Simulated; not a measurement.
Mn started on a Ti site in cubic perovskite SrTiO3, 40 atoms, charge −1

Theory: DFT, PBEsol, PAW, plane waves.

Command:

```sh
dft run in.yaml --threads 7 --pin off --max-ram 13300MiB --runs-dir r --events-out ev --progress --plain
```

The input less its lattice and atoms:

```yaml
crystal:
  symmetry: { detect: false }
kpoints:
  mp_grid: { grid: [1, 1, 1], shift: [0.25, 0.25, 0.25] }
hamiltonian:
  xc: pbesol
total_charge: -1
scf:
  occupations: { method: fermi_dirac, width: 0.01 }
relax:
  f_tol: 0.03
  max_steps: 80
  escape_saddle: false
  adjacent_minimum: "off"
output:
  forces: true
  eigenvalues: true
  populations: true
  charged_corrections: { epsilon: 300 }
```

Start:

```xyz
40
Lattice="7.7828 0.0000 0.0000 0.0000 7.7828 0.0000 0.0000 0.0000 7.7828" Properties=species:S:1:pos:R:3 pbc="T T T"
Sr    7.7604    7.7678    7.7709
Sr    0.0315    0.0243    3.8597
Sr    7.7814    3.9050    0.0182
Sr    7.7723    3.8856    3.8871
Sr    3.8943    0.0085    7.7504
Sr    3.9098    0.0220    3.9306
Sr    3.8618    3.8897    7.7579
Sr    3.9026    3.8956    3.8851
Mn    1.9161    1.9430    1.9352
Ti    1.9641    1.9261    5.8652
Ti    1.9415    5.8530    1.9362
Ti    1.9291    5.8071    5.8354
Ti    5.8611    1.9665    1.9371
Ti    5.8654    1.9185    5.8592
Ti    5.8241    5.8070    1.9694
Ti    5.8271    5.8185    5.8416
O     1.9721    1.9220    7.7724
O     1.9861    1.9826    3.8919
O     1.9334    5.8251    0.0100
O     1.9709    5.8029    3.8878
O     5.8357    1.9499    0.0211
O     5.8176    1.9464    3.8768
O     5.8662    5.8596    7.7681
O     5.8147    5.8099    3.9125
O     0.0001    1.9563    1.9149
O     0.0225    1.9570    5.8420
O     7.7747    5.8287    1.9407
O     7.7747    5.8394    5.8147
O     3.9108    1.9377    1.9444
O     3.9040    1.9364    5.8306
O     3.9178    5.8130    1.9348
O     3.8857    5.8546    5.8410
O     1.9479    7.7485    1.9435
O     1.9260    0.0143    5.8268
O     1.9630    3.8923    1.9286
O     1.9593    3.9213    5.8166
O     5.8451    0.0088    1.9116
O     5.8428    7.7804    5.8363
O     5.8423    3.8700    1.9246
O     5.8234    3.9119    5.8734
```

Steps:

```json
{"step": "start", "energy less the first (eV)": "0.000", "largest force component (eV/Å)": "1.132"}
{"step": "1", "energy less the first (eV)": "-0.357", "largest force component (eV/Å)": "0.102"}
{"step": "2", "energy less the first (eV)": "-0.369", "largest force component (eV/Å)": "0.033"}
{"step": "3", "energy less the first (eV)": "-0.383", "largest force component (eV/Å)": "0.052"}
{"step": "4", "energy less the first (eV)": "-0.409", "largest force component (eV/Å)": "0.086"}
{"step": "5", "energy less the first (eV)": "-0.431", "largest force component (eV/Å)": "0.021"}
{"step": "6", "energy less the first (eV)": "-0.431", "largest force component (eV/Å)": "0.021"}
```

A structure on the way, about -0.36 eV from the start:

```xyz
40
Lattice="7.7828 0.0000 0.0000 0.0000 7.7828 0.0000 0.0000 0.0000 7.7828" Properties=species:S:1:pos:R:3 pbc="T T T"
Sr    0.0320    0.0166    0.0283
Sr    0.0360    0.0272    3.8538
Sr    0.0342    3.8581    0.0288
Sr    0.0289    3.8530    3.8561
Sr    3.8615    0.0246    0.0287
Sr    3.8603    0.0284    3.8598
Sr    3.8630    3.8508    0.0232
Sr    3.8580    3.8444    3.8536
Mn    1.9458    1.9408    1.9382
Ti    1.9505    1.9386    5.8293
Ti    1.9491    5.8277    1.9458
Ti    1.9434    5.8304    5.8331
Ti    5.8389    1.9363    1.9482
Ti    5.8430    1.9349    5.8425
Ti    5.8389    5.8292    1.9481
Ti    5.8342    5.8263    5.8407
O     1.9567    1.9438    0.0094
O     1.9418    1.9487    3.8721
O     1.9254    5.8408    7.7789
O     1.9750    5.8324    3.8915
O     5.8343    1.9315    7.7752
O     5.8449    1.9663    3.8899
O     5.8728    5.8591    7.7769
O     5.8149    5.8177    3.8860
O     0.0143    1.9511    1.9348
O     0.0049    1.9726    5.8377
O     0.0006    5.8337    1.9690
O     0.0076    5.8334    5.8068
O     3.8813    1.9423    1.9498
O     3.8969    1.9355    5.8255
O     3.8960    5.8360    1.9179
O     3.8962    5.8662    5.8586
O     1.9427    0.0116    1.9479
O     1.9345    0.0046    5.8299
O     1.9462    3.8765    1.9393
O     1.9734    3.8963    5.8378
O     5.8430    7.7801    1.9559
O     5.8667    0.0071    5.8174
O     5.8413    3.8932    1.9174
O     5.8360    3.8938    5.8548
```

End:

```xyz
40
Lattice="7.7828 0.0000 0.0000 0.0000 7.7828 0.0000 0.0000 0.0000 7.7828" Properties=species:S:1:pos:R:3 pbc="T T T"
Sr    0.0442    0.0511    0.0293
Sr    0.0482    0.0310    3.8540
Sr    0.0171    3.8707    0.0136
Sr    0.0377    3.8506    3.8370
Sr    3.8580    0.0370    0.0464
Sr    3.8760    0.0133    3.8661
Sr    3.8476    3.8535    0.0283
Sr    3.8554    3.8371    3.8518
Mn    1.9488    1.9439    1.9424
Ti    1.9490    1.9442    5.8323
Ti    1.9474    5.8342    1.9409
Ti    1.9430    5.8347    5.8318
Ti    5.8405    1.9422    1.9410
Ti    5.8406    1.9328    5.8310
Ti    5.8403    5.8349    1.9346
Ti    5.8324    5.8246    5.8279
O     1.9824    1.9708    0.0103
O     1.9141    1.9166    3.8740
O     1.7863    5.8022    7.7769
O     2.1186    5.8674    3.8941
O     5.8067    1.7982    7.7762
O     5.8746    2.0971    3.8933
O     6.0176    5.9830    0.0003
O     5.6705    5.6952    3.8909
O     0.0170    1.9196    1.9101
O     0.0004    2.0885    5.8718
O     0.0018    5.8607    2.1150
O     0.0053    5.6867    5.6716
O     3.8813    1.9692    1.9740
O     3.8988    1.8033    5.7942
O     3.9002    5.8111    1.7761
O     3.8984    5.9877    6.0034
O     1.9758    0.0118    1.9195
O     1.8034    7.7777    5.8589
O     1.9231    3.8764    1.9677
O     2.0978    3.8946    5.8087
O     5.8102    7.7797    2.0896
O     5.9817    0.0017    5.6830
O     5.8724    3.8958    1.7988
O     5.7008    3.8938    5.9886
```

The calculation finished and met its thresholds.

Time: 42 s of wall time on 7 threads of a Neoverse-V2 processor, on a host shared with other runs; peak host memory 1.1 GiB.

Task: How much energy did the relaxation gain, and which atom moved most?

Result: 0.43 eV in 6 steps, from a start with small random displacements (the gain also holds any tilting of the ideal host); atom 32 (O) moved 0.21 Å, the median atom 0.10 Å (drift of the whole cell removed).

The run had no spin, and a state with a moment may lie lower. The one k point has no symmetry partners, which can distort the end along one axis.
